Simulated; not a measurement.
Theory: DFT PBE, scalar-relativistic, plane waves, PAW. All cells share a 420 eV cutoff and Γ-centred k meshes spaced about 0.3 Å⁻¹ or finer (0.25 for metals, 2π included). No spin polarisation.

A search over trial structures of Ta₂B₂C₃ gave this relaxed cell.

```cif
data_structure
_symmetry_space_group_name_H-M 'P-3m1'
_symmetry_Int_Tables_number 164
_cell_length_a 2.8779
_cell_length_b 2.8779
_cell_length_c 10.8370
_cell_angle_alpha 90.000
_cell_angle_beta 90.000
_cell_angle_gamma 120.000
_cell_volume 77.73
loop_
_atom_site_label
_atom_site_type_symbol
_atom_site_symmetry_multiplicity
_atom_site_Wyckoff_symbol
_atom_site_fract_x
_atom_site_fract_y
_atom_site_fract_z
_atom_site_occupancy
Ta1 Ta 2 d 0.33333 0.66667 0.12986 1
B1 B 2 c 0.00000 0.00000 0.30359 1
C1 C 2 d 0.33333 0.66667 0.70188 1
C2 C 1 a 0.00000 0.00000 0.00000 1
```

Q: Is it a true minimum?

A: As far as tested, yes. The phonons on a 3×3×1 q mesh of the computed 7-atom cell show no imaginary mode. (Phonon run: 12×12×4 k mesh, Gaussian smearing of 0.10 eV.) After random moves of the atoms it relaxes back. The optical modes at Γ run from 105 to 922 cm⁻¹, and the highest mode on the mesh lies at 925 cm⁻¹. Ta is surrounded by 3 C at 2.18 Å, 3 C at 2.47 Å, 3 B at 2.51 Å and 6 Ta at 2.88 Å; around B lie 3 C at 1.66 Å and 3 Ta at 2.51 Å; around C on a site of symmetry 3m lie 3 B at 1.66 Å and 3 Ta at 2.47 Å; around C on a site of symmetry -3m lie 6 Ta at 2.18 Å. The phonon run warned that its eigensolver hadn't fully converged.

These runs have no spin–orbit coupling, which can matter for Ta. Phonons of metals hang on the k mesh and the smearing.

Wall times, where recorded: PBE cell relaxation (7 atoms), 24 s on one thread; PBE phonon run, 8.3 min on 3 threads. They ran on Arm Neoverse V1. Launch command of the longer: `dft run input.yaml --threads 3 --pin off --max-ram 7680MiB --backend cpu --events-out ev --progress --plain --runs-dir out`. This isn't a like-for-like benchmark. The hosts were shared, and the program was a development build.
